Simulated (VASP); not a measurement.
Input of a VASP 6.6.1 run:

Contents of INCAR:

```
SYSTEM = Mg2ZnO3
PREC     = Normal         ! precision mode
ENCUT    = 520            ! plane-wave cutoff, eV
EDIFF    = 1E-4           ! SCF threshold, eV
ISMEAR   = 0              ! smearing method
SIGMA    = 0.15           ! smearing width, eV
LREAL    = .False.        ! projectors in reciprocal space
LASPH    = .True.         ! aspherical terms in the spheres
NELM     = 60             ! most SCF steps
ALGO     = Fast           ! electronic algorithm
ISIF     = 3              ! what is computed and relaxed
LWAVE    = .False.        ! write WAVECAR
LCHARG   = .False.        ! write CHGCAR
GGA      = PE             ! functional
IBRION   = 2              ! ionic algorithm
NSW      = 24             ! ionic steps
EDIFFG   = -0.08          ! ionic threshold
```

KPOINTS

```
regular mesh
0
Gamma
  4 4 4
  0 0 0
```

Contents of POSCAR:

```
Mg2ZnO3
1.0
    2.4562576200      1.4181210000      3.8917337200
   -2.4562576200      1.4181210000      3.8917337200
    0.0000000000     -2.8362420000      3.8917337200
Mg Zn O
2 1 3
Direct
    0.8421349700      0.8421349700      0.8421349700
    0.1578650300      0.1578650300      0.1578650300
    0.5000000000      0.5000000000      0.5000000000
    0.0000000000      0.0000000000      0.0000000000
    0.3534469700      0.3534469700      0.3534469700
    0.6465530300      0.6465530300      0.6465530300
```

Potentials or basis: VASP PAW PBE potentials, release 64 (Mg, Zn, O).

Launch:

```console
$ cat potpaw_PBE.64/Mg/POTCAR potpaw_PBE.64/Zn/POTCAR potpaw_PBE.64/O/POTCAR > POTCAR
$ mpirun -np 1 vasp_std > vasp.out
```

Q: Predict the space group after relaxing (to 0.05 Å).

A: R-3m (No. 166).

Q: Estimate the band gap on the k mesh.

A: 0.38 eV, indirect (least direct gap 0.69 eV).

Q: What does it give for the relaxed volume?

A: 18.15 Å³/atom.

Forces in eV/Å, atoms in the order of the input:
```
Mg   0.000  0.000 -0.022
Mg   0.000  0.000  0.022
Zn   0.000  0.000  0.000
O    0.000  0.000  0.000
O    0.000  0.000 -0.061
O    0.000  0.000  0.061
```

Caveat: the volume moved by over 15 % at a fixed basis, so the end points are rough; the relaxation stopped at a loose force limit of 0.08 eV/Å, so its end isn't a converged minimum. A k mesh can miss the band edges.

The PBE cell relaxation behind this (6 atoms in its input) took 2.8 min of wall time on one MPI rank of Intel Xeon Platinum 8259CL (Skylake/Cascade Lake). The host was shared with other jobs.
